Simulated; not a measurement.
# SiB2Mo5: a short molecular-dynamics run

A trajectory of SiB2Mo5, a distorted structure with 16 atoms that was not relaxed first: 20 steps of 1.5 fs at constant energy, with velocities drawn for 1200 K.

Program: an electronic-structure code. Level of theory: DFT LDA, plane waves, PAW, scalar-relativistic, no spin polarisation. These are calculated values, not measurements.

### 1 The structure to begin with

The cell holds 16 atoms (B4Mo10Si2): a = 6.339 Å, b = 6.165 Å, c = 6.843 Å, α = 66.26°, β = 64.31°, γ = 94.07°.

Structure file:

```xyz
16
Lattice="-0.2221 6.3352 -0.0081 6.1605 -0.2221 0.0568 2.9170 3.0640 -5.3790" Properties=species:S:1:pos:R:3 pbc="T T T"
Mo    3.8585    7.2596   -3.8689
Mo    4.9566    4.1066   -3.8482
Mo    8.0853    4.9774   -3.8353
Mo    6.8672    8.1402   -3.8061
Mo    3.8230    5.1442   -1.4214
Mo    5.1327    1.9268   -1.4188
Mo    2.0466    1.0111   -1.4654
Mo    0.8277    4.1273   -1.4665
Mo    2.6987    9.3570   -5.3576
Mo    2.8902    3.0468   -0.0075
B     2.1699    5.4379   -0.0044
B     3.5582    5.4106   -5.3489
B     3.8949    0.6238    0.0056
B     5.2644    3.8234    0.0326
Si    2.9402    3.0305   -2.6353
Si    5.8723    6.1161   -2.7005
```

### 2 Molecular dynamics

Contents of input.yaml:

```yaml
crystal:
  lattice:
    - [-0.22209, 6.335178, -0.008098]
    - [6.160521, -0.22209, 0.056792]
    - [2.917012, 3.063988, -5.379014]
  atoms:
    - { symbol: Mo, position: [0.808032, 0.313897, 0.72136] }
    - { symbol: Mo, position: [0.316675, 0.4751, 0.719953] }
    - { symbol: Mo, position: [0.47074, 0.98719, 0.722726] }
    - { symbol: Mo, position: [0.967695, 0.811192, 0.7147] }
    - { symbol: Mo, position: [0.700241, 0.51859, 0.268669] }
    - { symbol: Mo, position: [0.198045, 0.711983, 0.270987] }
    - { symbol: Mo, position: [0.033962, 0.203441, 0.274529] }
    - { symbol: Mo, position: [0.520738, 0.024279, 0.272115] }
    - { symbol: Mo, position: [0.996078, 0.00304, 0.99456] }
    - { symbol: Mo, position: [0.49513, 0.484269, 0.005763] }
    - { symbol: B, position: [0.870051, 0.381914, 0.003536] }
    - { symbol: B, position: [0.37698, 0.119984, 0.995099] }
    - { symbol: B, position: [0.11804, 0.633896, 0.00547] }
    - { symbol: B, position: [0.633158, 0.876301, 0.00224] }
    - { symbol: Si, position: [0.249173, 0.253173, 0.49222] }
    - { symbol: Si, position: [0.745286, 0.739198, 0.508731] }
kpoints:
  mp_grid: { grid: [3, 3, 3] }
magnetization:
  spin_polarized: false
scf:
  occupations: { method: fermi_dirac, width: 0.1 }
hamiltonian:
  pseudopotentials: { kind: paw }
  xc: lda
basis:
  ecutwfc: 420
md:
  timestep: 1.5
  n_steps: 20
  ensemble: nve
  temperature: 1200.0
  initial_velocities: maxwell_boltzmann
  seed: 991613
```

Command:

```console
> dft run input.yaml --threads 2 --pin off --max-ram 2560MiB --backend cpu --events-out ev --progress --plain --runs-dir out
```

Log, shortened:

```text
Warning: md: disabling space-group detection — thermal motion breaks the input geometry's symmetry, so no spatial operation reduces the k-mesh or symmetrises the density; time reversal is kept, so that k and −k are solved as one point where they differ and the mesh holds both, and exact [...]
Warning: RAYON_NUM_THREADS=2 ignored (pool sized by the plan → 2); use --threads N
[...]
Pseudopotentials: kind: paw
Pseudopotential: Mo, paw, valence charge 14, recommended cutoff 420 eV (normal), Mo.paw
Pseudopotential: B, paw, valence charge 3, recommended cutoff 420 eV (normal), B.paw
Pseudopotential: Si, paw, valence charge 4, recommended cutoff 420 eV (normal), Si.paw
Functional definition: SPW92
[...]
Crystal: 16 atoms, lattice volume = 210.597 Å³
Basis set: ecut = 420 eV, 4119 PW (Γ)
Bands: 96, of which v1, the nominal top of the filled ones, is band 80 counted from 1 (79 counted from 0)
Symmetry: 1 space group operations
k-points: 14 of 27 (time reversal used)
[...]
SCF iter   1: F=—  HF=-50249.950096 eV  |F-HF|=—  |Δ(HF+E_count)|=         —  Δρ=6.75e-3  dr2=4.83e-2  ethr=1.77e-3  ⟨swp⟩=5.8  Hψ=4658  notcnv=0
[...]
md step     0: t =     0.00 fs  T =  1200.0 K  F+E_penalty+E_count = -50249.94344713 eV  E_kin = 2.326680 eV  conserved = -50247.61676715 eV  (7 SCF iters)
[...]
md step     5: t =     7.50 fs  T =  1042.3 K  F+E_penalty+E_count = -50249.63709392 eV  E_kin = 2.020963 eV  conserved = -50247.61613052 eV  (3 SCF iters)
[...]
md step     6: t =     9.00 fs  T =   994.6 K  F+E_penalty+E_count = -50249.54430646 eV  E_kin = 1.928366 eV  conserved = -50247.61594005 eV  (3 SCF iters)
SCF iter   1: F=—  HF=-50249.448062 eV  |F-HF|=—  |Δ(HF+E_count)|=         —  Δρ=4.28e-5  dr2=3.98e-6  ethr=3.29e-8  ⟨swp⟩=4.0  Hψ=2641  notcnv=0
```

### 3 The output, continued

The log, continued, shortened:

```text
[...]
SCF iter   2: F=—  HF=-50249.447738 eV  |F-HF|=—  |Δ(HF+E_count)|=   3.24e-4  Δρ=1.24e-5  dr2=2.41e-7  ethr=2.49e-9  ⟨swp⟩=2.0  Hψ=1801  notcnv=0
[...]
md step     7: t =    10.50 fs  T =   944.9 K  F+E_penalty+E_count = -50249.44773783 eV  E_kin = 1.831998 eV  conserved = -50247.61573990 eV  (3 SCF iters)
[...]
md step    10: t =    15.00 fs  T =   801.0 K  F+E_penalty+E_count = -50249.16832022 eV  E_kin = 1.553125 eV  conserved = -50247.61519546 eV  (6 SCF iters)
[...]
md step    13: t =    19.50 fs  T =   695.3 K  F+E_penalty+E_count = -50248.96308960 eV  E_kin = 1.348147 eV  conserved = -50247.61494241 eV  (3 SCF iters)
[...]
md step    16: t =    24.00 fs  T =   646.3 K  F+E_penalty+E_count = -50248.86828945 eV  E_kin = 1.253130 eV  conserved = -50247.61515952 eV  (3 SCF iters)
[...]
md step    20: t =    30.00 fs  T =   637.5 K  F+E_penalty+E_count = -50248.85207852 eV  E_kin = 1.236087 eV  conserved = -50247.61599117 eV  (6 SCF iters)
SCF converged after 6 iterations
Free energy (F): -50248.852079 eV
[...]
E sigma→0 (E₀):  -50248.689084 eV
Entropy (-TS):   -0.325988 eV (-20.374 meV/atom)
Fermi energy:    18.202886 eV
[...]
--- Forces (eV/Å), atoms counted from 1 ---
  atom   1  Mo     0.18107122     0.38444819    -0.16304679
  atom   2  Mo     0.72682559     0.00826368     2.52170481
  atom   3  Mo     0.91382421    -0.00482029     0.13839223
  atom   4  Mo     0.33201797     0.19036302    -0.17601159
  atom   5  Mo     0.73308402     1.24321868    -1.34035240
  atom   6  Mo    -0.65959689     0.85210739     0.31456712
  atom   7  Mo     0.21255364    -1.48407826    -1.58120236
  atom   8  Mo    -1.63859511     0.57718731     0.10047684
[...]
--- MD trajectory: 20 steps, t = 0.0 → 30.0 fs ---
  final state: T = 637.5 K   F+E_penalty+E_count = -50248.85207852 eV   E_kin = 1.236087 eV
  conserved energy: peak-to-peak 1.825e-3 eV (1.140e-4 eV/atom) over 30.0 fs
```

Run time: 3.4 min. Hardware: 2 threads of Arm Neoverse V1, shared host; peak memory 0.76 GiB.

### 4 The trajectory

The trajectory, every 2 steps (energies from step 0); msd is the mean square displacement from the start, the centre of mass held:

| time (fs) | T (K) | potential energy change (meV/atom) | total energy change (meV/atom) | msd B (Å²) | msd Si (Å²) | msd Mo (Å²) |
| --- | --- | --- | --- | --- | --- | --- |
| 0.0 | 1200 | 0.0 | 0.00 | 0.000 | 0.000 | 0.000 |
| 3.0 | 1158 | 5.1 | 0.01 | 0.002 | 0.001 | 0.000 |
| 6.0 | 1086 | 13.8 | 0.03 | 0.006 | 0.002 | 0.001 |
| 9.0 | 995 | 24.9 | 0.05 | 0.013 | 0.005 | 0.003 |
| 12.0 | 895 | 37.0 | 0.08 | 0.021 | 0.008 | 0.005 |
| 15.0 | 801 | 48.4 | 0.10 | 0.028 | 0.012 | 0.007 |
| 18.0 | 725 | 57.7 | 0.11 | 0.034 | 0.016 | 0.009 |
| 21.0 | 673 | 64.0 | 0.11 | 0.037 | 0.019 | 0.012 |
| 24.0 | 646 | 67.2 | 0.10 | 0.038 | 0.023 | 0.015 |
| 27.0 | 639 | 68.1 | 0.08 | 0.038 | 0.026 | 0.018 |
| 30.0 | 638 | 68.2 | 0.05 | 0.037 | 0.029 | 0.021 |

time (fs), T (K) and a bar:
```
      0.0       1200 ##############################
      1.5       1183 #############################
      3.0       1158 ############################
      4.5       1126 ##########################
      6.0       1086 ########################
      7.5       1042 ######################
      9.0        995 ###################
     10.5        945 ################
     12.0        895 ##############
     13.5        846 ###########
     15.0        801 #########
     16.5        760 #######
     18.0        725 #####
     19.5        695 ###
     21.0        673 ##
     22.5        657 #
     24.0        646 
     25.5        641 
     27.0        639 
     28.5        638 
     30.0        638
```

Pair distribution over the second half of the run:

| r (Å) | g Mo–Mo | g Mo–B | g Mo–Si |
| --- | --- | --- | --- |
| 0.68 | 0.00 | 0.00 | 0.00 |
| 0.84 | 0.00 | 0.00 | 0.00 |
| 1.00 | 0.00 | 0.00 | 0.00 |
| 1.16 | 0.00 | 0.00 | 0.00 |
| 1.32 | 0.00 | 0.00 | 0.00 |
| 1.48 | 0.00 | 0.00 | 0.00 |
| 1.64 | 0.00 | 0.00 | 0.00 |
| 1.80 | 0.00 | 0.00 | 0.00 |
| 1.96 | 0.00 | 0.00 | 0.00 |
| 2.12 | 0.00 | 0.62 | 0.00 |
| 2.28 | 0.00 | 6.09 | 0.00 |
| 2.44 | 0.40 | 6.48 | 2.69 |
| 2.60 | 1.45 | 1.36 | 7.88 |

### 5 Positions and forces

Extended XYZ, with forces in eV/Å:

```xyz
16
Lattice="-0.222 6.335 -0.008 6.161 -0.222 0.057 2.917 3.064 -5.379" Properties=species:S:1:pos:R:3:forces:R:3 pbc="T T T" time_fs=4.5 T=1126 dE=0.1447
Mo    3.853    7.247   -3.868   -0.730    0.169    0.104
Mo    4.940    4.115   -3.868    0.179   -0.986    0.252
Mo    8.062    4.974   -3.835   -0.737    0.047    0.412
Mo    6.859    8.150   -3.801   -0.136    0.826   -0.502
Mo    3.812    5.125   -1.397    0.896    0.257   -1.194
Mo    5.140    1.908   -1.421   -0.232    0.378   -0.455
Mo    2.048    1.034   -1.456   -0.197   -1.397   -0.245
Mo    0.861    4.131   -1.463   -0.269    0.759   -0.343
Mo    2.715    9.378   -5.381    0.234   -0.107   -0.248
Mo    2.879    3.025   -0.013    1.731    0.566    0.576
B     2.157    5.526   -0.005   -0.398    0.047    0.615
B     3.567    5.412   -5.342    0.590   -0.181   -0.170
B     3.942    0.645   -0.055   -1.030   -0.264    1.195
B     5.280    3.806    0.041   -0.715   -0.260    0.239
Si    2.969    3.006   -2.609    0.307    0.643   -0.993
Si    5.877    6.137   -2.691    0.507   -0.495    0.757
16
Lattice="-0.222 6.335 -0.008 6.161 -0.222 0.057 2.917 3.064 -5.379" Properties=species:S:1:pos:R:3:forces:R:3 pbc="T T T" time_fs=10.5 T=945 dE=0.4957
Mo    3.843    7.232   -3.866   -0.550    0.332    0.040
Mo    4.918    4.124   -3.893    0.315   -0.799    1.030
Mo    8.030    4.970   -3.833   -0.303    0.048    0.380
Mo    6.849    8.165   -3.795    0.038    0.875   -0.656
Mo    3.801    5.101   -1.369    0.953    0.467   -1.342
Mo    5.150    1.884   -1.424    0.031    0.862   -0.539
Mo    2.050    1.059   -1.443   -0.259   -1.613   -0.766
Mo    0.904    4.139   -1.458   -0.722    0.886   -0.244
Mo    2.736    9.406   -5.413   -0.245   -0.625    0.218
Mo    2.869    2.997   -0.018    2.192    0.979    0.943
B     2.131    5.643    0.010    0.025   -0.759    0.457
B     3.595    5.409   -5.337    0.036   -0.101   -0.196
B     3.976    0.665   -0.102   -1.371   -0.600    1.664
B     5.282    3.777    0.059   -0.576   -0.004    0.054
Si    3.010    2.980   -2.584    0.098    0.919   -1.486
Si    5.889    6.160   -2.670    0.338   -0.866    0.442
16
Lattice="-0.222 6.335 -0.008 6.161 -0.222 0.057 2.917 3.064 -5.379" Properties=species:S:1:pos:R:3:forces:R:3 pbc="T T T" time_fs=15.0 T=801 dE=0.7751
Mo    3.834    7.221   -3.865   -0.398    0.402   -0.008
Mo    4.903    4.128   -3.910    0.426   -0.593    1.663
Mo    8.005    4.967   -3.831    0.019    0.038    0.344
Mo    6.841    8.179   -3.792    0.121    0.857   -0.713
Mo    3.795    5.084   -1.351    0.897    0.679   -1.336
Mo    5.157    1.868   -1.428    0.063    1.056   -0.437
Mo    2.051    1.075   -1.436   -0.235   -1.679   -1.173
Mo    0.935    4.146   -1.456   -1.031    0.929   -0.149
Mo    2.752    9.426   -5.436   -0.716   -0.951    0.579
Mo    2.867    2.979   -0.020    2.505    1.236    1.134
B     2.111    5.716    0.032    0.421   -1.347    0.204
B     3.617    5.405   -5.338   -0.387   -0.018   -0.198
B     3.973    0.667   -0.103   -1.367   -0.726    1.679
B     5.270    3.754    0.074   -0.411    0.179   -0.092
Si    3.042    2.968   -2.578   -0.110    0.988   -1.640
Si    5.900    6.170   -2.650    0.201   -1.048    0.144
16
Lattice="-0.222 6.335 -0.008 6.161 -0.222 0.057 2.917 3.064 -5.379" Properties=species:S:1:pos:R:3:forces:R:3 pbc="T T T" time_fs=19.5 T=695 dE=0.9804
Mo    3.824    7.210   -3.863   -0.230    0.431   -0.055
Mo    4.888    4.131   -3.923    0.543   -0.347    2.226
Mo    7.979    4.964   -3.829    0.315    0.023    0.301
Mo    6.833    8.194   -3.790    0.179    0.769   -0.688
Mo    3.790    5.068   -1.336    0.817    0.891   -1.302
Mo    5.164    1.854   -1.433   -0.085    1.069   -0.192
Mo    2.051    1.087   -1.431   -0.147   -1.675   -1.502
Mo    0.964    4.156   -1.454   -1.286    0.903   -0.058
Mo    2.767    9.443   -5.459   -1.185   -1.226    0.936
Mo    2.870    2.963   -0.019    2.692    1.431    1.213
B     2.098    5.765    0.057    0.729   -1.793   -0.102
B     3.633    5.400   -5.342   -0.685    0.093   -0.181
B     3.946    0.657   -0.074   -1.120   -0.683    1.376
B     5.252    3.735    0.088   -0.224    0.325   -0.209
Si    3.073    2.963   -2.583   -0.371    0.924   -1.585
Si    5.913    6.172   -2.629    0.056   -1.135   -0.178
16
Lattice="-0.222 6.335 -0.008 6.161 -0.222 0.057 2.917 3.064 -5.379" Properties=species:S:1:pos:R:3:forces:R:3 pbc="T T T" time_fs=25.5 T=641 dE=1.0855
Mo    3.811    7.198   -3.862    0.007    0.417   -0.118
Mo    4.871    4.134   -3.933    0.673   -0.077    2.616
Mo    7.947    4.960   -3.824    0.670    0.004    0.225
Mo    6.823    8.217   -3.791    0.252    0.506   -0.477
Mo    3.787    5.050   -1.320    0.737    1.125   -1.289
Mo    5.173    1.839   -1.440   -0.424    0.945    0.169
Mo    2.052    1.098   -1.429    0.048   -1.591   -1.678
Mo    0.998    4.171   -1.451   -1.526    0.757    0.044
Mo    2.782    9.463   -5.485   -1.620   -1.535    1.396
Mo    2.883    2.947   -0.014    2.609    1.526    1.154
B     2.102    5.780    0.086    0.750   -1.920   -0.432
B     3.634    5.397   -5.352   -0.740    0.255   -0.114
B     3.880    0.626    0.001   -0.534   -0.418    0.599
B     5.221    3.718    0.100    0.038    0.437   -0.287
Si    3.110    2.966   -2.606   -0.794    0.667   -1.220
Si    5.931    6.164   -2.604   -0.147   -1.098   -0.588
16
Lattice="-0.222 6.335 -0.008 6.161 -0.222 0.057 2.917 3.064 -5.379" Properties=species:S:1:pos:R:3:forces:R:3 pbc="T T T" time_fs=30.0 T=638 dE=1.0914
Mo    3.801    7.190   -3.861    0.181    0.384   -0.163
Mo    4.859    4.137   -3.935    0.727    0.008    2.522
Mo    7.924    4.957   -3.820    0.914   -0.005    0.138
Mo    6.816    8.235   -3.792    0.332    0.190   -0.176
Mo    3.786    5.038   -1.311    0.733    1.243   -1.340
Mo    5.179    1.830   -1.445   -0.660    0.852    0.315
Mo    2.052    1.102   -1.432    0.213   -1.484   -1.581
Mo    1.020    4.185   -1.449   -1.639    0.577    0.100
Mo    2.790    9.474   -5.502   -1.741   -1.723    1.715
Mo    2.898    2.938   -0.008    2.280    1.447    1.021
B     2.120    5.752    0.100    0.391   -1.611   -0.508
B     3.620    5.399   -5.362   -0.524    0.344   -0.026
B     3.818    0.593    0.071   -0.013   -0.107   -0.114
B     5.199    3.714    0.103    0.241    0.449   -0.279
Si    3.131    2.973   -2.633   -1.136    0.396   -0.791
Si    5.943    6.149   -2.590   -0.301   -0.960   -0.831
```

### 6 Outcome

| quantity | value |
| --- | --- |
| length | 20 steps of 1.5 fs |
| temperature, first and last step | 1200 and 638 K |
| temperature, second half | mean 683 K, from 638 to 801 K |
| potential energy, second half | +63 meV/atom from the start |
| largest change of the total energy | 0.11 meV/atom |
| mean square displacement, second half | B 0.036, Si 0.021, Mo 0.014 Å² |

In words: The temperature starts at 1200 K and averages 683 K in the second half, where it still falls, from 801 to 638 K. The total energy strays from its start by at most 0.11 meV/atom, 0.1 % of the mean kinetic energy, so a step of 1.5 fs is short enough over this time. The farthest move is 0.36 Å, against a mean nearest distance of 2.3 Å at the start: no atom has changed site so far. Averages from a run of 30 fs with 16 atoms are rough.
